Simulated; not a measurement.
Computed with DFT PBE+D3(BJ), scalar-relativistic, plane waves, PAW. All cells share a 420 eV cutoff and Γ-centred k meshes spaced at most about 0.3 Å⁻¹ (about 0.25 or finer for metals, 2π included). No spin polarisation in the final relaxations.

All energies are static (0 K, no zero-point motion).

Compare these two cells of AuCl2, each relaxed at this level.

A.

```yaml
crystal:
  lattice:
    - [4.19149, 0.00000, 0.00000]
    - [0.00000, 4.75116, 0.00000]
    - [-1.58542, 0.00000, 4.00728]
  atoms:
    - { symbol: Au, position: [0.94410, 0.50000, 0.05598] }
    - { symbol: Cl, position: [0.99871, 0.00000, 0.00625] }
    - { symbol: Cl, position: [0.39052, 0.50000, 0.60444] }
```

B.

```yaml
crystal:
  lattice:
    - [4.37550, 0.00000, 0.00000]
    - [-2.18775, 3.78929, 0.00000]
    - [0.00000, 0.00000, 4.87995]
  atoms:
    - { symbol: Au, position: [0.00000, 0.00000, 0.00000] }
    - { symbol: Cl, position: [0.00000, 0.00000, 0.50000] }
    - { symbol: Cl, position: [0.33333, 0.66667, 0.00000] }
```

Question: Which form is favoured at zero pressure, and by what margin per atom?

Answer: A is lower, by 62 meV/atom. A has space group Pm (No. 6), 26.6 Å³/atom and no gap on its mesh; B has space group P-6m2 (No. 187), 27.0 Å³/atom and no gap. Counting Cl atoms around Au (those within 1.25 times the shortest such distance or 1.15 times the sum of covalent radii, 1.27 where that leaves under three), A has Au 4 and B has Au 5. In A, Au has 4 Cl at 2.40–2.42 Å; Cl on its first site has 2 Au at 2.40 Å; around Cl on its second site lie 2 Au at 2.42 Å. In B, Au is surrounded by 5 Cl at 2.44–2.53 Å; around Cl on its first site lie 2 Au at 2.44 Å; around Cl on its second site lie 3 Au at 2.53 Å. Both come from invented guesses. The part of the Crystallography Open Database at hand lists AuCl2 in space group No. 2, which no cell shown has.

These runs have no spin–orbit coupling, which can matter for Au. In Pm, P-6m2 an odd number of electrons in the primitive cell allows no gap without spin; a larger cell or a magnetic state could open one. Cells relaxed within their symmetry can be saddle points. The Pm cell of AuCl2 came from shaking the P-6m2 one.

Timing: of two of the runs behind this (PBE+D3(BJ) cell relaxation; inputs of 3 atoms), the shorter took 2.7 min of wall time and the longer 9.8 min, on one thread of Intel Xeon at 2.5 GHz (Skylake/Cascade Lake). Launch command: `dft run input.yaml --threads 1 --pin off --max-ram 2560MiB --backend cpu --events-out ev --progress --plain --runs-dir out`. The hosts were shared, and the program was a development build.
